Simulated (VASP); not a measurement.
The system is Cu2S.

```
CELL_PARAMETERS angstrom
0.00000 2.74246 2.80040
2.74246 0.00000 2.80040
2.74246 2.74246 0.00000
ATOMIC_POSITIONS crystal
S 0.00000 0.00000 0.00000
Cu 0.25000 0.25000 0.25000
Cu 0.75000 0.75000 0.75000
```

The cell was built by a generator and needn't be a form met in nature.

The cell isn't the ideal one: epitaxial_xy strain -0.8%.

Base run:

- Program: VASP 6.6.1
- Functional: PBE
- Potentials or basis: VASP PAW PBE potentials, release 64 (S, Cu)
- Cutoff: 520 eV
- k mesh: 8 × 8 × 8
- Occupations: fermi-dirac, width 0.02 eV
- Spin: no spin polarisation

Its results: band gap on the k mesh none (metal or under the smearing width); pressure 3.3 GPa.

Q: The run is repeated on the same cell with these changes: functional from PBE to r2SCAN; further incar settings from ALGO = Normal; EDIFF = 1e-07; NBANDS = 21 to ALGO = Normal; EDIFF = 1e-06; NBANDS = 21. What comes out?

A: Band gap on the k mesh none (metal or under the smearing width); pressure 0.4 GPa.

Caveats: the run has no spin polarisation; the PAW data sets were made with another functional, which shifts forces and pressure a little (some runs).

Wall time of the runs with 3 atoms in the input: PBE single point, 33 s; r2SCAN single point, 1.8 min. They ran on one MPI rank of Intel Xeon 6975P-C (Granite Rapids). Launch command: `mpirun -np 1 vasp_std > vasp.out`. The times give a sense of scale, and aren't a controlled comparison. The hosts were shared, so the times are rough.
